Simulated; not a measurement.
The system is AlP.

```
CELL_PARAMETERS angstrom
0.00000 2.82125 2.82125
2.82125 0.00000 2.82125
2.82125 2.82125 0.00000
ATOMIC_POSITIONS crystal
Al 0.50000 0.50000 0.50000
P 0.00000 0.00000 0.00000
```

The cell was built by a generator and needn't be a form met in nature.

* Program: an electronic-structure code
* Task: relaxation of cell and atoms
* Functional: BLYP
* Dispersion: D3(BJ)
* Potentials or basis: built-in PAW
* Cutoff: 420 eV (not typed: the program's choice for these potentials)
* k mesh: 8 × 8 × 8
* Occupations: fermi-dirac, width 0.05 eV
* Spin: no spin polarisation

At the start: volume 22.46 Å³/atom.

Question: How do energy, volume and symmetry change on relaxing?

Answer: It ends after 6 steps and the volume is 15.67 Å³/atom (-30.2 %); space group Fm-3m (No. 225, to 0.05 Å).

The path:
```csv
step,energy change (eV),largest force (eV/Å),volume (Å³)
1,0.0000,0.0000,44.91
2,-0.6269,0.0000,38.66
3,-0.9925,0.0000,33.01
4,-1.0140,0.0000,30.61
5,-1.0199,0.0000,31.34
6,-1.0191,0.0000,31.34
```

Final structure:
```
Al P
1.0
     0.00000    2.50241    2.50241
     2.50241    0.00000    2.50241
     2.50241    2.50241    0.00000
Al P
1 1
Direct
  0.50000 0.50000 0.50000
  0.00000 0.00000 0.00000
```

Caveat: the volume moved by over 15 %; the plane-wave basis is chosen anew once the cell has moved, so the energies of steps on either side of that aren't comparable; pairwise dispersion overbinds metals, which lowers pressure and volume; the PAW data sets come from PBE, with cores solved anew for the run's functional, which leaves a small shift of forces and pressure.

The BLYP+D3(BJ) cell relaxation behind this (2 atoms in its input) took 2.8 s on 2 threads of Arm Neoverse V2, with a peak memory of 0.29 GiB. Launch command: `dft run input.yaml --threads 2 --pin off --max-ram 5632MiB --backend cpu --events-out ev --progress --plain --runs-dir out`. The host was shared with other jobs. The program was a development build.
